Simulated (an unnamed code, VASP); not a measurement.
**Two plane-wave programs on Si6H3C**

```xyz
40
Lattice="7.6806 0.0000 0.0000 0.0000 7.6806 0.0000 0.0000 0.0000 22.8087" Properties=species:S:1:pos:R:3 pbc="T T T"
Si    0.7024    0.2409   15.1334
Si    0.7025    3.5995   15.1334
Si    3.1378    0.2408   15.1334
Si    3.1379    3.5994   15.1334
Si    0.1395    1.9202   13.5965
Si    0.0763    5.7605   14.1833
Si    3.7008    1.9201   13.5965
Si    3.7640    5.7604   14.1833
Si    1.9201    1.9201   12.1476
Si    1.9201    5.7604   12.6281
Si    5.7604    1.9201   12.4841
Si    5.7604    5.7604   12.7913
Si    1.9201   -0.1070   11.0646
Si    1.9202    3.9473   11.0646
Si    5.7604   -0.0646   11.2253
Si    5.7605    3.9049   11.2253
Si   -0.0322   -0.0345    9.7726
Si   -0.0322    3.8748    9.7726
Si    3.8725   -0.0345    9.7726
Si    3.8725    3.8748    9.7726
Si    0.0000    1.9201    8.4200
Si    0.0000    5.7604    8.4200
Si    3.8403    1.9201    8.4200
Si    3.8403    5.7604    8.4200
H    -1.1600    1.9201    7.5000
H     1.1600    1.9201    7.5000
H    -1.1600    5.7604    7.5000
H     1.1600    5.7604    7.5000
H     2.6803    1.9201    7.5000
H     5.0003    1.9201    7.5000
H     2.6803    5.7604    7.5000
H     5.0003    5.7604    7.5000
H     3.9538    0.7266   17.6090
H     3.9537    3.1136   17.6090
H    -0.1134    0.7267   17.6090
H    -0.1135    3.1137   17.6090
C     3.6994    1.2401   16.6733
C     3.6994    2.6002   16.6733
C     0.1409    1.2401   16.6733
C     0.1409    2.6002   16.6733
```

Alike in both runs: functional PBE; k mesh 3 × 3 × 1; occupations gaussian, width 0.05 eV; no spin polarisation.

The unnamed code relaxed the structure, and its values are those at the end. VASP's run is a single point on that final structure, the one shown.

```csv
,VASP,unnamed code
version,VASP 6.6.1,unnamed code
potentials or method,"VASP PAW PBE potentials, release 64 (Si, H, C)","scalar-relativistic, plane waves, PAW"
plane-wave cutoff (eV),520,420
valence electrons in the cell,124,124
```

The unnamed code gave:

* gap on the k mesh at the Fermi level (eV): 1.22
* least direct gap on the mesh (eV): 1.36
* rms of the force components (eV/Å): 0.088

**Question.** What did VASP give for the same quantities?

**Answer.** gap on the k mesh at the Fermi level (eV): 1.22; least direct gap on the mesh (eV): 1.36; rms of the force components (eV/Å): 0.089.

The unnamed code warned: «xc_potential_rough_in_thin_density».

Time and hardware:

|  | unnamed code | VASP |
| --- | --- | --- |
| wall time | 105 s | not given |
| run on | 8 threads | 1 core |
| processor | Arm Neoverse V1 | AMD EPYC 9R45 (Zen 5) |
| launch command | `dft run input.yaml --threads 8 --pin off --max-ram 12288MiB --backend cpu --events-out ev --progress --plain --runs-dir out` | `mpirun -np 1 vasp_std > vasp.out` |

Each run was timed once on a host shared with other jobs, which can slow it. The unnamed code's time covers its whole relaxation, of 10 steps. The unnamed code was a development build. These times show the scale of the cost.
